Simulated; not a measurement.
Notes on Sr$_{2}$YReO$_{6}$

```xyz
10
Lattice="0.0000 4.0848 4.0848 4.0848 0.0000 4.0848 4.0848 4.0848 0.0000" Properties=species:S:1:pos:R:3 pbc="T T T"
O     2.0424    4.0848    4.0848
O     4.0848    2.0424    4.0848
O     6.1272    4.0848    4.0848
O     4.0848    6.1272    4.0848
O     4.0848    4.0848    2.0424
O     4.0848    4.0848    6.1272
Re    0.0000    0.0000    0.0000
Y     4.0848    4.0848    4.0848
Sr    2.0424    2.0424    2.0424
Sr    6.1272    6.1272    6.1272
```

Method: PBE, no spin polarisation; PAW, plane waves to 420 eV, 7×7×7 Γ-centred mesh, gaussian occupations (width 0.0762 eV), atoms fixed.

At the Fermi level: It is a metal, with about 5.7 states/eV a cell as the mean within 0.25 eV of the Fermi level, mostly Re d (65 %) and O p (27 %).
Stress: The pressure is 7.0 GPa (compression positive), so with the atoms held at these fractions the cell would first expand; the forces are large, so a full relaxation may end otherwise.
Contacts: O–Re at 2.04 Å: least valence density 0.80 e/Å³ and ELF 0.27 there. O–Y at 2.04 Å: least valence density 0.69 e/Å³ and ELF 0.18 there. Sr–O at 2.89 Å: least valence density 0.11 e/Å³ and ELF 0.05 there. Both are smooth PAW fields, read partly inside the augmentation spheres.
Forces: The largest is on O5 (and as large on other atoms): 4.78 eV/Å, components (0.00, 0.00, -4.78). It makes 0° with the line to a nearest neighbour, Re7 at 2.04 Å, pointing towards it.

Origin: a known structure type with other elements, at an estimated volume, so it need not be a known compound. Caveats: many states at the Fermi level without spin polarisation, so a magnetic state may lie lower; the Fermi level lies in a narrow band between gaps, which spin or distortion may split; correlation that this level lacks may open a gap in such a compound; atoms or cell far from equilibrium.

The run behind this (10 atoms in its input) needed 73 s on one thread (processor not recorded). The program was a development build.
